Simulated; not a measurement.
This guess for Sn3GeO8 is about to be relaxed.

```cif
data_structure
_symmetry_space_group_name_H-M 'P 1'
_symmetry_Int_Tables_number 1
_cell_length_a 5.6041
_cell_length_b 5.6041
_cell_length_c 5.6041
_cell_angle_alpha 90.000
_cell_angle_beta 90.000
_cell_angle_gamma 90.000
_cell_volume 176.00
loop_
_atom_site_label
_atom_site_type_symbol
_atom_site_fract_x
_atom_site_fract_y
_atom_site_fract_z
_atom_site_occupancy
Sn1 Sn 0.50000 0.00000 0.00000 1
Sn2 Sn 0.00000 0.50000 0.00000 1
Sn3 Sn 0.00000 0.00000 0.50000 1
Ge1 Ge 0.50000 0.50000 0.50000 1
O1 O 0.84170 0.34170 0.65830 1
O2 O 0.15830 0.15830 0.15830 1
O3 O 0.65830 0.84170 0.34170 1
O4 O 0.34170 0.65830 0.84170 1
O5 O 0.15830 0.65830 0.34170 1
O6 O 0.84170 0.84170 0.84170 1
O7 O 0.34170 0.15830 0.65830 1
O8 O 0.65830 0.34170 0.15830 1
```

All numbers below come from an electronic-structure code, DFT PBE, scalar-relativistic, plane waves, PAW. Cutoff 420 eV, Gaussian smearing, Γ-centred meshes. Cell and atoms relax first on a coarse mesh and then on a converged one. In between, the cell is made exact in the group found at 0.06 Å. The steps can't lower the symmetry of their start. No spin polarisation.

A guess keeps its type if space group and coordination stay and the shape of the cell changes little (axis ratios within about 15 %, angles within 6°); the volume may change.

Q: Will the relaxed cell still be of the starting type?

A: It keeps its type. The symmetry stays R-3 (No. 148). The volume per atom shrinks by 26.0 %, from 14.7 to 10.9 Å³. The shortest distance goes from 2.29 Å (Ge–O and Sn–O) to 1.95 Å (Ge–O). The ratio c/a of the conventional cell changes by a factor of 1.03. Counting neighbours within 15 % of an atom's shortest distance, the start has Ge 6, O 3, Sn 6 and the end Ge 6, O 3, Sn 6.

The last run used a 6×6×6 mesh for its 12-atom cell and Gaussian smearing of 0.02 eV. A later test with randomly moved atoms came back to the same energy, though modes that don't fit the test's cell weren't probed.

Wall times with 12 atoms in the input, where recorded: PBE single point, 9.4 s; PBE cell relaxation (2 runs), 54 to 95 s each. They ran on one thread of Arm Neoverse V2. Launch command: `dft run input.yaml --threads 1 --pin off --max-ram 2560MiB --backend cpu --events-out ev --progress --plain --runs-dir out`. Each time covers all that its run computed. The hosts were shared with other jobs. The program was a development build.
